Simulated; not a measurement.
**LiOsF: convergence with k mesh**

Input of the first run (k mesh 3 × 3 × 2); the others differ in this setting and in those tied to it:

Contents of input.yaml:

```yaml
crystal:
  lattice:
    - [3.55357123, 0.0, 0.0]
    - [-1.77678562, 3.07748296, 0.0]
    - [0.0, 0.0, 3.51065583]
  atoms:
    - { symbol: Li, position: [0.0, 0.0, 0.0] }
    - { symbol: Os, position: [0.33333333, 0.66666667, 0.5] }
    - { symbol: F, position: [0.66666667, 0.33333333, 0.5] }
hamiltonian:
  xc: r2scan
  pseudopotentials: { kind: paw }
kpoints:
  mp_grid: { grid: [3, 3, 2] }
scf:
  occupations: { method: fermi_dirac, width: 0.05 }
output:
  forces: true
  stress: true
  eigenvalues: true
```

Potentials or basis: built-in PAW.

Launch:

```sh
$ dft run input.yaml --threads 2 --pin off --max-ram 5632MiB --backend cpu --events-out ev --progress --plain --runs-dir out
```

The cell was built by a generator and needn't be a form met in nature.

Hardware: 2 threads of Arm Neoverse V2 (shared host).

```
      k mesh  energy less the tightest run, at zero smearing (meV/atom)  pressure (GPa)  SCF cycles  CPU time (s)  peak memory (GiB)
   3 × 3 × 2                                                     243.14           15.18          10           2.6               0.35
   3 × 3 × 3                                                     -12.55            6.56           8           2.4               0.36
   4 × 4 × 4                                                       0.24            9.02           8             3               0.36
   5 × 5 × 4                                                     -23.76            8.97           8           3.3               0.37
   6 × 6 × 6                                                     -31.58            7.78           8           4.6               0.38
   8 × 8 × 7                                                      12.30            9.33           8           5.9                0.4
 10 × 10 × 9                                                      -8.71            8.76           8           9.3               0.44
12 × 12 × 10                                                       5.64            8.51           9            15               0.47
14 × 14 × 12                                                       0.00            8.74           8            21               0.51
```

Not settled before the last step: the energy (to 1 meV/atom), the pressure (to 0.1 GPa). Meshes of other sizes hit other points, so gaps and Fermi surfaces needn't settle smoothly. The tightest run that finished is the yardstick and may itself not be fully converged.

Caveat, for the tightest run too: the PAW data sets come from PBE, with cores solved anew for the run's functional, which leaves a small shift of forces and pressure. The run has no spin-orbit coupling, so splittings on Os are missing.
